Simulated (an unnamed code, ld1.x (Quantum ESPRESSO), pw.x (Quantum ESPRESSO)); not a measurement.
## hydrogen (H): does the RRKJ potential hold in the solid?

```json
{
 "Element": "hydrogen",
 "Generator": "ld1.x (Quantum ESPRESSO) 7.5",
 "Type": "norm-conserving RRKJ (Kleinman–Bylander form)",
 "Functional": "PBEsol",
 "Relativity": "scalar-relativistic",
 "Frozen core": "none",
 "Valence charge": "1",
 "Reference configuration": "1s1",
 "Partial waves": "2p channel at 0.3 Ry: rc 1.25 bohr; 1s (bound): rc 1.40 bohr",
 "Local potential": "the s channel",
 "Core correction": "none"
}
```

Atomic tests: cutoffs needed: 18 Ry and 30 Ry (the cutoffs (Ry, on a coarse ladder) from which the occupation-weighted sum of valence levels, in a spherical-Bessel basis at the reference potential, stays within 10 and 1 mRy of its value at 400 Ry); ghost test: no extra level below or beside the all-electron valence levels (p, s, d, f tested) (spherical-Bessel basis up to 400 Ry, 20 bohr box).

Crystal test: fcc H in pw.x 7.5, no spin, 18³ k-points, Fermi–Dirac smearing 0.01 Ry, cutoffs 40/160 Ry. The reference is all-electron LAPW (unnamed code) with the same functional, mesh and smearing; V0 and B0 come from Birch–Murnaghan fits to the pressures at five volumes. Errors are pseudo minus all-electron; Δ is the rms difference of the E(V) curves that follow from these fits, minima aligned, over ±6 % about the mean V0. Mesh and smearing are coarse, so the numbers serve the comparison and aren't converged zero-temperature values; the lattice is a test structure that the element need not adopt.

```csv
V (Å³/atom),P all-electron (GPa),P pseudo (GPa)
2.771,6.23,7.55
2.844,2.90,4.11
2.917,-0.10,1.02
2.990,-2.80,-1.76
3.063,-5.23,-4.26
```

All-electron: a0 = 2.267 Å (V0 = 2.91 Å³/atom), B0 = 114.1 GPa.

Pseudopotential: mean pressure error (GPa): +1.14; a0 (Å): 2.275; a0 error (%): +0.33; B0 error (%): -0.2; Δ (meV/atom): 0.7.

Task: At the middle volume, how do free energy and pressure move when the wave cutoff is lowered (ecutrho kept at four times it)?

Result:

```tsv
cutoff (Ry)	shift of F (meV/atom)	shift of P (GPa)
18	+121.4	-13.05
24	+33.7	-5.74
32	+4.5	-1.22
```

Input at the middle volume:

```
&control
  calculation='scf', prefix='x', pseudo_dir='./', outdir='./tmp', tstress=.true., disk_io='low'
/
&system
  ibrav=0, nat=1, ntyp=1, ecutwfc=40, ecutrho=160, nbnd=7,
  occupations='smearing', smearing='fd', degauss=0.01
/
&electrons
  conv_thr=1e-09, mixing_beta=0.4, electron_maxstep=70
/
ATOMIC_SPECIES
H 1.0 H.UPF
CELL_PARAMETERS angstrom
  0.00000000 1.13405855 1.13405855
  1.13405855 0.00000000 1.13405855
  1.13405855 1.13405855 0.00000000
ATOMIC_POSITIONS crystal
H 0.0000 0.0000 0.0000
K_POINTS automatic
18 18 18 0 0 0
```

```bash
pw.x < H.scf.in > H.scf.out
```

Lines of the output:

```
Message from routine setup:
     using ibrav=0 with symmetry is DISCOURAGED, use correct ibrav instead
     lattice parameter (alat)  =       3.0307  a.u.
     unit-cell volume          =      19.6849 (a.u.)^3
     number of electrons       =         1.00
     number of Kohn-Sham states=            7
     kinetic-energy cutoff     =      40.0000  Ry
     charge density cutoff     =     160.0000  Ry
     scf convergence threshold =      1.0E-09
     Exchange-correlation= PBESOL
     number of k points=   195  Fermi-Dirac smearing, width (Ry)=  0.0100
     iteration #  1     ecut=    40.00 Ry     beta= 0.40
     total energy              =      -1.06936183 Ry
     estimated scf accuracy    <       0.00000816 Ry
     iteration #  2     ecut=    40.00 Ry     beta= 0.40
     total energy              =      -1.06936369 Ry
     estimated scf accuracy    <       0.00000300 Ry
     iteration #  3     ecut=    40.00 Ry     beta= 0.40
     the Fermi energy is     4.0585 ev
!    total energy              =      -1.06936371 Ry
     estimated scf accuracy    <          1.6E-10 Ry
     smearing contrib. (-TS)   =      -0.00044548 Ry
     The total energy is F=E-TS. E is the sum of the following terms:
     one-electron contribution =       0.64771913 Ry
     hartree contribution      =       0.01607045 Ry
     xc contribution           =      -0.66300783 Ry
     ewald contribution        =      -1.06969999 Ry
     convergence has been achieved in   3 iterations
          total   stress  (Ry/bohr**3)                   (kbar)     P=       10.21
```

The run at the middle volume (195 k-points, 3 iterations) took about 0.8 s on one core of a shared host (Neoverse-V2, 32 threads, 247 GiB, load 30).
